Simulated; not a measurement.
## PbO₂: the change of pressure with volume per atom

Results calculated with a development build, not measured. Equation of state of a cubic crystal from periodic Kohn-Sham density functional theory without spin; pressure of the converged LAPW basis.

Cell of the first row (space group Fm-3m, No. 225):
```
cell vectors (Å)
   0.0000     2.6313     2.6313
   2.6313     0.0000     2.6313
   2.6313     2.6313     0.0000
atoms (fractions of the cell vectors)
Pb  0.00000  0.00000  0.00000
O   0.25000  0.25000  0.25000
O   0.75000  0.75000  0.75000
```

Settings of every row: formula PbO2; structure type fluorite; functional r2SCAN; spin treatment none; k mesh 11x11x11; occupation method fermi-dirac; occupation width 0.1 eV; datasets all-electron LAPW; dirac inner shells no; nucleus point.

Limits: a cubic model structure, not a phase known at ambient conditions; no spin-orbit coupling with 6p elements.

```csv
row,volume per atom (Å³),pressure (GPa),energy above lowest point (meV/atom)
1,12.146,5.711,6.89
2,12.542,?,?
3,12.938,-4.634,5.87
4,13.334,-8.462,22.22
5,13.73,-11.589,47.13
```

Question: what pressure should row 2 give?

Worked fit of pressure. Take u = (V_r/V)^(2/3) − 1 with V_r = 13.136 Å³ an atom, which is twice the finite (Eulerian) strain; such expansions in the strain, on which the Birch-Murnaghan equation of state is built, carry the rest volume and the bulk modulus. The shown rows have u = 0.05363, 0.01018, -0.00992, -0.02905. Least squares give pressure = −6.6483 + 191.186 × u + 731.83 × u² GPa; a straight line predicts inner rows, each left out in turn, worse (root mean square 0.76 against 0.022 GPa). The rows lie off it by 0.001, -0.008, 0.011, -0.004 (root mean square 0.0071 GPa). The pressure vanishes at u = 0.0311, or V = 12.55 Å³ an atom, and there the bulk modulus at fixed shape and fractions is B = −V dP/dV = (2/3)(1 + u) dP/du = 163 GPa. The withheld row has u = 0.03133, so the fit gives −6.6483 + 191.186 × (0.03133) + 731.83 × (0.03133)² = 0.060 GPa.

The calculation gave 0.038 GPa. The fit lies 0.022 GPa (58 % of the value, 0.13 % of the column's range) above it; its largest miss of a shown row is 0.011 GPa.

The other values of row 2: energy above lowest point 0 meV/atom.
